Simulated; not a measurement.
**BiF3-type YCl₃**

The computed numbers are results of PBE, scalar-relativistic (no spin polarisation) in a plane-wave PAW code at 420 eV, 10×10×10 k-mesh, Gaussian smearing of 0.05 eV; PAW files: the program's generated set soft_2.

```
Y Cl
1.0
     0.00000    3.46230    3.46230
     3.46230    0.00000    3.46230
     3.46230    3.46230    0.00000
Y Cl
1 3
Direct
  0.00000 0.00000 0.00000
  0.50000 0.50000 0.50000
  0.25000 0.25000 0.25000
  0.75000 0.75000 0.75000
```

This is a trial structure; measured cells of the compound in the Crystallography Open Database are in space group C2/m.

The run above is the reference. The same cell was run again with other input settings; several of them aren't fit for production, so the rows show the settings' effect and aren't properties of the material.

| keys changed | outcome | ΔE (meV/atom) | P (GPa) | gap on the mesh (eV) | cell moment (μB) | largest force component (eV/Å) | SCF iterations | rough core-seconds | new warnings |
| --- | --- | --- | --- | --- | --- | --- | --- | --- | --- |
| none (reference) | converged | 0.0 | 0.0 | 2.17 | – | 0.000 | – | – | – |
| hamiltonian.hubbard: {"sites": [{"species": "Y", "l": "d", "u_eff": 6.0}], "double_counting": "fll"} | converged | – | 5.3 | 3.66 | – | 0.000 | 7 | 8 | – |
| hamiltonian.pseudopotentials: {"kind": "paw", "source": "jth"}; hamiltonian.xc: "pbe" → "revpbe" | converged | – | 2.0 | 2.22 | – | 0.000 | 9 | 5 | cutoff below recommended; radial quadrature taken |
| accuracy: "medium" | converged | 0.0 | 0.0 | 2.17 | – | 0.000 | 6 | 4 | – |
| accuracy: "high"; scf.n_extra_bands: 4 | converged | 0.0 | 0.0 | 2.17 | – | 0.000 | 7 | 5 | – |

These changes also left energy (to 0.1 meV/atom), pressure, gap, moment and forces as in the reference: scf.occupations.width: 0.05 → null; scf.occupations.method: "gaussian" → "tetrahedron"; scf.n_extra_bands: 8 | basis.xc_grid: 4; scf.mixing.preconditioner: "kerker".

ΔE is the energy with the smearing extrapolated to zero. It is left out where the change alters the Hamiltonian or the spin treatment. The varied runs start from atomic densities (corrected by the program's trained start where that serves), with the default search for lower states unless a row changes it.

What happens with these changes: scf.initial_density.chi_scale: 0.3; hamiltonian.dispersion: "d3bj"?

outcome converged, P (GPa) -2.2, gap on the mesh (eV) 2.17, largest force component (eV/Å) 0.000, SCF iterations 11, rough core-seconds 9.

What happens with these changes: scf.occupations.method: "gaussian" → "methfessel_paxton"; scf.occupations.width: 0.05 → 0.001; hamiltonian.xc: "pbe" → "revpbe"?

outcome converged, P (GPa) 2.0, gap on the mesh (eV) 2.22, largest force component (eV/Å) 0.000, SCF iterations 5, rough core-seconds 4.

Other pseudopotential files need their own cutoff; where it is too low, pressure and moments show the cutoff and not the files.

The pair part of a dispersion correction pulls inward (a three-body part mostly pushes out), and in metals and ionic crystals with large ions it often overbinds.

1 further run (cut off, refused for memory, with changed atoms or starts, or in doubt) is left out.

Of the reference: Semilocal functionals underestimate band gaps, commonly by a third or more.

Hardware used for the timed runs behind this: 2 threads of Arm Neoverse V1. The hosts were shared, and the program was a development build.
